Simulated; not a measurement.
**GaP: computed properties**

Level of theory: DFT PBE, scalar-relativistic, plane waves, PAW.

Plane waves to 420 eV, a k mesh through Γ of 4×8×4 on the computed 8-atom cell and Gaussian smearing (0.02 eV); no spin polarisation.

The structure is relaxed at this level of theory with its symmetry kept, and needn't be the ground state of this composition.

```
CELL_PARAMETERS angstrom
7.50946 0.00000 0.00000
0.00000 3.94440 0.00000
0.00000 0.00000 6.60631
ATOMIC_POSITIONS crystal
Ga 0.15896 0.25000 0.59578
Ga 0.34104 0.75000 0.09578
Ga 0.65896 0.25000 0.90422
Ga 0.84104 0.75000 0.40422
P 0.83377 0.25000 0.60921
P 0.66623 0.75000 0.10921
P 0.33377 0.25000 0.89079
P 0.16623 0.75000 0.39079
```

- Space group: Pnma (No. 62)
- Volume per atom: 24.46 Å³
- Formation energy from the elements' standard states (uncorrected): -0.271 eV/atom
- Kohn–Sham band gap: 1.02 eV
- Orbital (Löwdin) character of the top 1 eV of the valence band: P 3p 78 %, Ga 4p 18 %
- Orbital (Löwdin) character of the lowest 1 eV of the conduction band: Ga 4p 28 %, Ga 4s 27 %, P 3p 25 %, P 3s 11 %, unprojected 8 %
- Bader charge by site (e): Ga (4 in the cell) 0.85, P (4 in the cell) -0.85

The cell was found from a structure generator's guess, not taken from experiment. Kohn–Sham gaps at this level usually fall short of measured ones. Löwdin shares on free-atom orbitals overweight diffuse shells in the empty bands.

Wall time of the runs with 8 atoms in the input, where recorded: PBE cell relaxation, 2 min; PBE single point, 3.6 min. They ran on one thread of Arm Neoverse V2. Launch command: `dft run input.yaml --threads 1 --pin off --max-ram 2560MiB --backend cpu --events-out ev --progress --plain --runs-dir out`. The times give a sense of scale, and aren't a controlled comparison. The hosts were shared, and the program was a development build.
